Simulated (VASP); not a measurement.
# CoSi2 in VASP: relaxation of the atoms with PBE

Aim: the relaxation of the atoms of CoSi2 with PBE.

Program: VASP 6.6.1. These are calculated values, not measurements. Logs are shortened: lines on timing, memory, paths and dates and some standing lists are left out, and cuts for length are marked.

### Step 1. The structure

The cell holds a slab with vacuum, 21 atoms: a = 3.840 Å, b = 3.840 Å, c = 33.072 Å, α = 90.00°, β = 90.00°, γ = 120.00°.

The cell was built by a generator and needn't be a form met in nature.

### Step 2. Relaxation of the atoms, PBE

Input file INCAR:

```
ALGO = Fast
EDIFF = 1E-7
EDIFFG = -0.02
ENCUT = 520
GGA = PE
IBRION = 2
ISIF = 2
ISMEAR = 1
KPAR = 4
LASPH = T
LCHARG = F
LREAL = F
LWAVE = F
NELM = 100
NSW = 40
PREC = Accurate
SIGMA = 0.1
```

Input file KPOINTS:

```
k-points
0
Gamma
  13 13 1
```

Input file POSCAR:

```
CoSi2
1.0
    3.8402969286      0.0000000000      0.0000000000
   -1.9201484643      3.3257946983      0.0000000000
    0.0000000000      0.0000000000     33.0720000000
Si Co
14 7
Direct
    0.6666666667      0.3333333333      0.1965408805
    0.3333333333      0.6666666667      0.2432268989
    0.0000000000      0.0000000000      0.2899129173
    0.6666666667      0.3333333333      0.3365989357
    0.3333333333      0.6666666667      0.3832849540
    0.0000000000      0.0000000000      0.4299709724
    0.6666666667      0.3333333333      0.4766569908
    0.3333333333      0.6666666667      0.5233430092
    0.0000000000      0.0000000000      0.5700290276
    0.6666666667      0.3333333333      0.6167150460
    0.3333333333      0.6666666667      0.6634010643
    0.0000000000      0.0000000000      0.7100870827
    0.6666666667      0.3333333333      0.7567731011
    0.3333333333      0.6666666667      0.8034591195
    0.0000000000      0.0000000000      0.2198838897
    0.3333333333      0.6666666667      0.3132559265
    0.6666666667      0.3333333333      0.4066279632
    0.0000000000      0.0000000000      0.5000000000
    0.3333333333      0.6666666667      0.5933720368
    0.6666666667      0.3333333333      0.6867440735
    0.0000000000      0.0000000000      0.7801161103
```

Potentials or basis: VASP PAW PBE potentials, release 64 (Si, Co).

Launch:

```
$ cat potpaw_PBE.64/Si/POTCAR potpaw_PBE.64/Co/POTCAR > POTCAR
$ mpirun -np 4 vasp_std > vasp.out
```

OUTCAR:

```text
EDIFF = 1E-7
   EDIFFG = -0.02
   ENCUT = 520
   GGA = PE
   IBRION = 2
   ISIF = 2
   ISMEAR = 1
   LASPH = T
   LREAL = F
   NELM = 100
   NSW = 40
   PREC = Accurate

 ion  position               nearest neighbor table
   1  0.667  0.333  0.197-  15 2.35  15 2.35  15 2.35   2 2.70   2 2.70   2 2.70
   2  0.333  0.667  0.243-  16 2.32  15 2.35  15 2.35  15 2.35   1 2.70   3 2.70   1 2.70   3 2.70
                             3 2.70   1 2.70
   3  0.000  0.000  0.290-  15 2.32  16 2.35  16 2.35  16 2.35   4 2.70   2 2.70   2 2.70   4 2.70
                             2 2.70   4 2.70
   4  0.667  0.333  0.337-  17 2.32  16 2.35  16 2.35  16 2.35   5 2.70   5 2.70   5 2.70   3 2.70
                             3 2.70   3 2.70
   5  0.333  0.667  0.383-  16 2.32  17 2.35  17 2.35  17 2.35   4 2.70   4 2.70   4 2.70   6 2.70
                             6 2.70   6 2.70
   6  0.000  0.000  0.430-  18 2.32  17 2.35  17 2.35  17 2.35   7 2.70   5 2.70   7 2.70   5 2.70
                             5 2.70   7 2.70
   7  0.667  0.333  0.477-  17 2.32  18 2.35  18 2.35  18 2.35   8 2.70   6 2.70   8 2.70   6 2.70
                             6 2.70   8 2.70
   8  0.333  0.667  0.523-  19 2.32  18 2.35  18 2.35  18 2.35   7 2.70   9 2.70   7 2.70   9 2.70
                             9 2.70   7 2.70
   9  0.000  0.000  0.570-  18 2.32  19 2.35  19 2.35  19 2.35  10 2.70   8 2.70   8 2.70  10 2.70
                             8 2.70  10 2.70
  10  0.667  0.333  0.617-  20 2.32  19 2.35  19 2.35  19 2.35  11 2.70  11 2.70  11 2.70   9 2.70
                             9 2.70   9 2.70
  11  0.333  0.667  0.663-  19 2.32  20 2.35  20 2.35  20 2.35  10 2.70  10 2.70  10 2.70  12 2.70
                            12 2.70  12 2.70
  12  0.000  0.000  0.710-  21 2.32  20 2.35  20 2.35  20 2.35  13 2.70  11 2.70  13 2.70  11 2.70
                            11 2.70  13 2.70
  13  0.667  0.333  0.757-  20 2.32  21 2.35  21 2.35  21 2.35  14 2.70  12 2.70  14 2.70  12 2.70
                            12 2.70  14 2.70
  14  0.333  0.667  0.803-  21 2.35  21 2.35  21 2.35  13 2.70  13 2.70  13 2.70
  15  0.000  0.000  0.220-   3 2.32   2 2.35   1 2.35   1 2.35   2 2.35   1 2.35   2 2.35
  16  0.333  0.667  0.313-   5 2.32   2 2.32   3 2.35   4 2.35   4 2.35   3 2.35   3 2.35   4 2.35

  17  0.667  0.333  0.407-   4 2.32   7 2.32   6 2.35   5 2.35   5 2.35   6 2.35   6 2.35   5 2.35

  18  0.000  0.000  0.500-   6 2.32   9 2.32   8 2.35   7 2.35   7 2.35   8 2.35   7 2.35   8 2.35

  19  0.333  0.667  0.593-  11 2.32   8 2.32   9 2.35  10 2.35  10 2.35   9 2.35   9 2.35  10 2.35

  20  0.667  0.333  0.687-  10 2.32  13 2.32  12 2.35  11 2.35  11 2.35  12 2.35  12 2.35  11 2.35

  21  0.000  0.000  0.780-  12 2.32  13 2.35  14 2.35  13 2.35  14 2.35  13 2.35  14 2.35

  LATTYP: Found a hexagonal cell.
 ALAT       =     3.8402969286
 C/A-ratio  =     8.6118340886

  Lattice vectors:

 A1 = (   3.8402969286,   0.0000000000,   0.0000000000)
 A2 = (  -1.9201484643,   3.3257946983,   0.0000000000)
 A3 = (   0.0000000000,   0.0000000000,  33.0720000000)

Analysis of symmetry for initial positions (statically):
=====================================================================
 Subroutine PRICEL returns:
 Original cell was already a primitive cell.

 Routine SETGRP: Setting up the symmetry group for a
 hexagonal supercell.

 Subroutine GETGRP returns: Found 12 space group operations
 (whereof 12 operations were pure point group operations)
 out of a pool of 24 trial point group operations.

The static configuration has the point symmetry D_3d.

Analysis of symmetry for dynamics (positions and initial velocities):
=====================================================================
 Subroutine PRICEL returns:
 Original cell was already a primitive cell.

 Routine SETGRP: Setting up the symmetry group for a
 hexagonal supercell.

 Subroutine GETGRP returns: Found 12 space group operations
 (whereof 12 operations were pure point group operations)
 out of a pool of 24 trial point group operations.

The dynamic configuration has the point symmetry D_3d.

 Subroutine INISYM returns: Found 12 space group operations
 (whereof 12 operations are pure point group operations),
 and found     1 'primitive' translations

----------------------------------------------------------------------------------------

                                     Primitive cell

  volume of cell :     422.3969

  direct lattice vectors                    reciprocal lattice vectors
     3.840296929  0.000000000  0.000000000     0.260396531  0.150340008  0.000000000
    -1.920148464  3.325794698  0.000000000     0.000000000  0.300680015  0.000000000
     0.000000000  0.000000000 33.072000000     0.000000000  0.000000000  0.030237059

  length of vectors
[... 60 lines left out ...]
     0.020030502  0.011564616  0.000000000     0.076923077  0.000000000  0.000000000
     0.000000000  0.023129232  0.000000000     0.000000000  0.076923077  0.000000000
     0.000000000  0.000000000  0.030237059     0.000000000  0.000000000  1.000000000

  Length of vectors
     0.023129232  0.023129232  0.030237059

  Shift w.r.t. Gamma in fractional coordinates (k-lattice)
     0.000000000  0.000000000  0.000000000

 Subroutine IBZKPT returns following result:
 ===========================================

 Found     21 irreducible k-points:

 Following reciprocal coordinates:
            Coordinates               Weight
  0.000000  0.000000  0.000000      1.000000
  0.076923 -0.000000  0.000000      6.000000
  0.153846  0.000000  0.000000      6.000000
  0.230769  0.000000  0.000000      6.000000
  0.307692  0.000000  0.000000      6.000000
  0.384615 -0.000000  0.000000      6.000000
[... 13 lines left out ...]
  0.384615  0.230769  0.000000      6.000000
  0.307692  0.307692  0.000000      6.000000
   k-points           NKPTS =     21   k-points in BZ     NKDIM =     21   number of bands    NBANDS=     71
   number of dos      NEDOS =    301   number of ions     NIONS =     21
   total plane-waves  NPLWV = 225000
   dimension x,y,z NGX =    30 NGY =   30 NGZ =  250
   dimension x,y,z NGXF=    60 NGYF=   60 NGZF=  500
   ions per type =              14   7
   NGX,Y,Z   is equivalent  to a cutoff of  12.99, 12.99, 12.57 a.u.
   NGXF,Y,Z  is equivalent  to a cutoff of  25.97, 25.97, 25.13 a.u.
 SYSTEM =  unknown system
   PREC   = accura    normal or accurate (medium, high low for compatibility)
   ISTART =      0    job   : 0-new  1-cont  2-samecut
   ICHARG =      2    charge: 1-file 2-atom 10-const
   ISPIN  =      1    spin polarized calculation?
   LNONCOLLINEAR =      F non collinear calculations
   LSORBIT =      F    spin-orbit coupling
   LASPH  =      T    aspherical Exc in radial PAW
   ENCUT  =  520.0 eV  38.22 Ry    6.18 a.u.   7.14  7.14 61.49*2*pi/ulx,y,z
   NELM   =    100;   NELMIN=  2; NELMDL= -5     # of ELM steps
   EDIFF  = 0.1E-06   stopping-criterion for ELM
   LREAL  =      F    real-space projection
   EDIFFG = -.2E-01   stopping-criterion for IOM
   NSW    =     40    number of steps for IOM
   IBRION =      2    ionic relax: 0-MD 1-quasi-New 2-CG
   NFREE  =      1    steps in history (QN), initial steepest desc. (CG)
   ISIF   =      2    stress and relaxation
   ISYM   =      2    0-nonsym 1-usesym 2-fastsym
   POTIM  = 0.5000    time-step for ionic-motion
   TEBEG  =    0.0;   TEEND  =   0.0 temperature during run
   PSTRESS=    0.0 pullay stress
   NELECT =     119.0000    total number of electrons
   NUPDOWN=      -1.0000    fix difference up-down
   EMIN   =  10.00;   EMAX   =-10.00  energy-range for DOS
   EFERMI =   0.00;   METHOD = LEGACY
   ISMEAR =     1;   SIGMA  =   0.10  broadening in eV -4-tet -1-fermi 0-gaus
   EFERMI_NEDOS =   21; number of points for ismear=-14 and -15
   IALGO  =     68    algorithm
   IMIX   =      4    mixing-type and parameters
     AMIX     =   0.40;   BMIX     =  1.00
     AMIX_MAG =   1.60;   BMIX_MAG =  1.00
  volume/ion in A,a.u.               =      20.11       135.74
  Fermi-wavevector in a.u.,A,eV,Ry     =   1.073207  2.028068 15.670833  1.151774
  Thomas-Fermi vector in A             =   2.209000
   LORBIT       =      0    0 simple, 1 ext, 2 COOP (PROOUT), +10 PAW based schemes
   GGA     = PE    functional components
   LHFCALC =     F    Hartree Fock is set to
   AEXX    =    0.0000 exact exchange contribution
   IVDW    =     0    specifies the selected vdW correction
   LEPSILON=     F    determine dielectric tensor
   LRPA    =     F    only Hartree local field effects (RPA)
 conjugate gradient relaxation of ions
 non-spin polarized calculation
 RMM-DIIS sequential band-by-band and
 Methfessel and Paxton  Order N= 1 SIGMA  =   0.10
  energy-cutoff  :      520.00
  volume of cell :      422.40
 maximum number of plane-waves:     11439
 NGX is ok and might be reduce to    30
   NGX = 15   NGY = 15   NGZ =123

--------------------------------------- Ionic step        1  -------------------------------------------

 number of electron     118.9999970 magnetization

 Free energy of the ion-electron system (eV)
  ---------------------------------------------------
  ext. energy  EPLUGINS =         0.00000000
  ---------------------------------------------------
  free energy    TOTEN  =      -132.51832258 eV

  energy without entropy =     -132.51720683  energy(sigma->0) =     -132.51795066

------------------------ aborting loop because EDIFF is reached ----------------------------------------

  FORCE on cell =-STRESS in cart. coord.  units (eV):
  Direction    XX          YY          ZZ          XY          YZ          ZX
  --------------------------------------------------------------------------------------
  -------------------------------------------------------------------------------------
  Total      -11.8309573    -11.8309573     -3.8734212      0.0000000     -0.0000000      0.0000000
  in kB      -44.8755483    -44.8755483    -14.6921248      0.0000000     -0.0000000      0.0000000
  external PRESSURE =     -34.8144072 kB  Pullay stress =       0.0000000 kB
[... 146 lines left out ...]
  FREE ENERGIE OF THE ION-ELECTRON SYSTEM (eV)
  ---------------------------------------------------
  free  energy   TOTEN  =      -132.6212411689 eV

  energy  without entropy=     -132.6162335827  energy(sigma->0) =     -132.61957197

[... ionic steps 4 to 14 ...]

--------------------------------------- Ionic step       15  -------------------------------------------

 number of electron     118.9999992 magnetization

------------------------ aborting loop because EDIFF is reached ----------------------------------------
[... 105 lines left out ...]
--------------------------------------- Ionic step       17  -------------------------------------------

 number of electron     118.9999989 magnetization

 Free energy of the ion-electron system (eV)
  ---------------------------------------------------
  ext. energy  EPLUGINS =         0.00000000
  ---------------------------------------------------
  free energy    TOTEN  =      -132.68615403 eV

  energy without entropy =     -132.68180207  energy(sigma->0) =     -132.68470338

 E-fermi :   4.6175     XC(G=0):  -8.0754

 val. band max:        4.6150953110   @ k =   0.3846   0.1538   0.0000
 cond. band min:       4.6441403337   @ k =   0.1538   0.1538   0.0000
 fundamental gap:      0.0290450227
 Fermi energy:         4.6175152299

 k-point     1 :       0.0000    0.0000    0.0000
  band No.  band energies     occupation
      1      -8.3202      2.00000
      2      -8.1273      2.00000
      3      -7.7951      2.00000
      4      -7.3171      2.00000
      5      -6.6713      2.00000
      6      -5.9818      2.00000
[... 1591 lines left out ...]
  FREE ENERGIE OF THE ION-ELECTRON SYSTEM (eV)
  ---------------------------------------------------
  free  energy   TOTEN  =      -132.6861540304 eV

  energy  without entropy=     -132.6818020715  energy(sigma->0) =     -132.68470338

 reached required accuracy - stopping structural energy minimisation
```

It took 73 min on 4 MPI ranks of AMD EPYC 9R45 (Zen 5), shared host; peak memory 0.84 GiB.

What came out:

```yaml
Free_energy: -132.6862 eV
Energy_gained_by_relaxing: 8.0 meV/atom
Ionic_steps: 17
Largest_force_after_relaxing: 0.006 eV/Å
Band_gap_on_the_k_mesh: none (metal or under the smearing width)
```

Forces in eV/Å, atoms in the order of the input:
```
Si   0.000  0.000 -0.003
Si   0.000  0.000  0.004
Si   0.000  0.000  0.006
Si   0.000  0.000  0.001
Si   0.000  0.000 -0.004
Si   0.000  0.000 -0.004
Si   0.000  0.000 -0.003
Si   0.000  0.000  0.003
Si   0.000  0.000  0.004
Si   0.000  0.000  0.004
Si   0.000  0.000 -0.001
Si   0.000  0.000 -0.006
Si   0.000  0.000 -0.004
Si   0.000  0.000  0.003
Co   0.000  0.000 -0.002
Co   0.000  0.000  0.003
Co   0.000  0.000  0.003
Co   0.000  0.000  0.000
Co   0.000  0.000 -0.003
Co   0.000  0.000 -0.003
Co   0.000  0.000  0.002
```

The path:
```tsv
step	energy change (eV)	largest force (eV/Å)	pressure (GPa)
1	0.0000	0.7768	-3.48
2	-0.0720	0.5073	-3.39
3	-0.1029	0.3249	-3.23
4	-0.1225	0.1872	-3.06
5	-0.1272	0.1288	-2.92
6	-0.1347	0.1091	-2.80
7	-0.1409	0.0909	-2.59
8	-0.1458	0.0583	-2.51
9	-0.1478	0.0993	-2.43
10	-0.1517	0.0703	-2.33
11	-0.1550	0.1377	-2.14
12	-0.1586	0.0934	-2.07
13	-0.1646	0.0931	-1.86
14	-0.1650	0.1240	-1.78
15	-0.1674	0.0529	-1.67
16	-0.1675	0.0393	-1.65
17	-0.1678	0.0057	-1.64
```

Final structure:
```xyz
21
Lattice="3.8403 0.0000 0.0000 -1.9201 3.3258 0.0000 0.0000 0.0000 33.0720" Properties=species:S:1:pos:R:3 pbc="T T T"
Si    1.9201    1.1086    6.7574
Si    0.0000    2.2172    8.1082
Si    0.0000    0.0000    9.6781
Si    1.9201    1.1086   11.1486
Si    0.0000    2.2172   12.7578
Si    3.8403    0.0000   14.2183
Si    1.9201    1.1086   15.7939
Si    0.0000    2.2172   17.2781
Si    0.0000    0.0000   18.8537
Si    1.9201    1.1086   20.3142
Si    0.0000    2.2172   21.9234
Si    0.0000    0.0000   23.3939
Si    1.9201    1.1086   24.9638
Si    0.0000    2.2172   26.3146
Co    0.0000    0.0000    7.3777
Co    0.0000    2.2172   10.4307
Co    1.9201    1.1086   13.4700
Co    3.8403    0.0000   16.5360
Co    0.0000    2.2172   19.6020
Co    1.9201    1.1086   22.6413
Co    0.0000    0.0000   25.6943
```
